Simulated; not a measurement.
All numbers below come from DFT PBE, scalar-relativistic, plane waves, PAW. Settings: cutoff 420 eV, Γ-centred meshes spaced at most about 0.3 Å⁻¹, and about 0.25 Å⁻¹ or finer for metals (2π included), Gaussian smearing. Spin is collinear.

Temperature and zero-point effects are left out.

Compare these two cells of CdO5, each relaxed at this level.

A. (parallel moments up to 0.4 μB) Space group P6/mmm (No. 191), hexagonal, a = 4.396 Å, c = 8.047 Å. Cd has 6 O at 2.20 Å; O on a site of symmetry 6mm has 1 O at 1.22 Å; around O on a site of symmetry mmm lie 4 O at 2.20 Å and 2 Cd at 2.20 Å.

B. (parallel moments up to 1.6 μB) Space group P-62m (No. 189), hexagonal, a = 4.337 Å, c = 4.107 Å. Around Cd lie 12 O at 2.50 Å; O on a site of symmetry m2m is surrounded by 10 O at 2.48–2.52 Å and 2 Cd at 2.50 Å; around O on a site of symmetry -6 lie 9 O at 2.50–2.52 Å and 3 Cd at 2.50 Å.

Question: Which form is favoured at zero pressure, and by what margin per atom?

Answer: A is lower, by 0.70 eV/atom. A has space group P6/mmm (No. 191), 22.4 Å³/atom and no gap on its mesh; B has space group P-62m (No. 189), 11.1 Å³/atom and no gap. Counting O atoms around Cd (those within 1.25 times the shortest such distance or 1.15 times the sum of covalent radii; the shortest distance is added where it is long for a bond), A has Cd 6 and B has Cd 12 from 2.5 Å. A holds O–O pairs (shortest 1.22 Å, as in O₂); in B the shortest O–O distance is 2.48 Å. Even the lower one lies +0.52 eV/atom against the reference forms of the elements (uncorrected), so neither is stable at this level. Both come from invented guesses.

No dispersion correction is applied, so the spacing and binding between layers, chains or molecules are poorly described (P6/mmm), and this can change margins and order among such cells. The magnetic state reached may not be the lowest. Cells relaxed within their symmetry can be saddle points. Some candidate types were left out of the draw beforehand, so a known form may be missing.
